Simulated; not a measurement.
CdI2-type ZrSe₂

Level of theory: DFT, PBE, scalar-relativistic, no spin polarisation; plane waves to 420 eV with PAW datasets, 10×10×6 k-mesh, Gaussian smearing of 0.05 eV; PAW files: the program's generated set soft_2.

```
Zr Se
1.0
     3.79887    0.00000    0.00000
    -1.89944    3.28992    0.00000
     0.00000    0.00000    6.82145
Zr Se
1 2
Direct
  0.00000 0.00000 0.00000
  0.33333 0.66667 0.23203
  0.66667 0.33333 0.76797
```

The compound is reported in the structure type of the start.

The run above is the reference. The same cell was run again with other input settings; several of them aren't fit for production, so the rows show the settings' effect and aren't properties of the material.

| keys changed | outcome | ΔE (meV/atom) | P (GPa) | gap on the mesh (eV) | cell moment (μB) | largest force component (eV/Å) | SCF iterations | rough core-seconds | new warnings |
| --- | --- | --- | --- | --- | --- | --- | --- | --- | --- |
| none (reference) | converged | 0.0 | 0.0 | 0.41 | – | 0.000 | – | – | – |
| scf.initial_density.chi_scale: 0.1 | converged | 0.0 | 0.0 | 0.41 | – | 0.000 | 10 | 10 | – |
| scf.algorithm: "direct_min"; accuracy: "low" | converged | 0.0 | 0.0 | 0.41 | – | 0.000 | 5 | 29 | – |

These changes also left energy (to 0.1 meV/atom), pressure, gap, moment and forces as in the reference: scf.algorithm: "direct_min"; basis.ecutrho_ratio: 4 → 6 | accuracy: "high" | scf.mixing.preconditioner: "none"; crystal.symmetry: {"detect": false} | scf.eigensolver.kind: "davidson"; basis.precision: "f64"; accuracy: "high".

ΔE is the energy with the smearing extrapolated to zero. It is left out where the change alters the Hamiltonian or the spin treatment. The varied runs start from atomic densities (corrected by the program's trained start where that serves), with the default search for lower states unless a row changes it.

(1) What happens with these changes: basis.ecutwfc: 420 → "14.7 Ry"?

(2) What happens with these changes: kpoints.mp_grid.grid: [10, 10, 6] → [15, 15, 9]; scf.initial_density.chi_scale: 0.1?

Answers:

(1) outcome converged, ΔE (meV/atom) 2374.0, P (GPa) 0.2, gap on the mesh (eV) 0.45, largest force component (eV/Å) 0.039, SCF iterations 8, rough core-seconds 5, new warnings cutoff below recommended.

(2) outcome converged, ΔE (meV/atom) -0.3, P (GPa) 0.0, gap on the mesh (eV) 0.42, largest force component (eV/Å) 0.001, SCF iterations 10, rough core-seconds 30.

Changing scf.initial_density.chi_scale only steers the path to self-consistency, so the energy stays within 0.5 meV/atom.

Of the reference: The structure is built of weakly bound layers, and this functional has no dispersion term, so their spacing and all that hangs on it (volume, the soft elastic constants, low modes, dielectric constants) are poorly given.

Hardware for the timed runs behind this: 2 threads of Arm Neoverse V1. The hosts were shared with other jobs. The program was a development build.
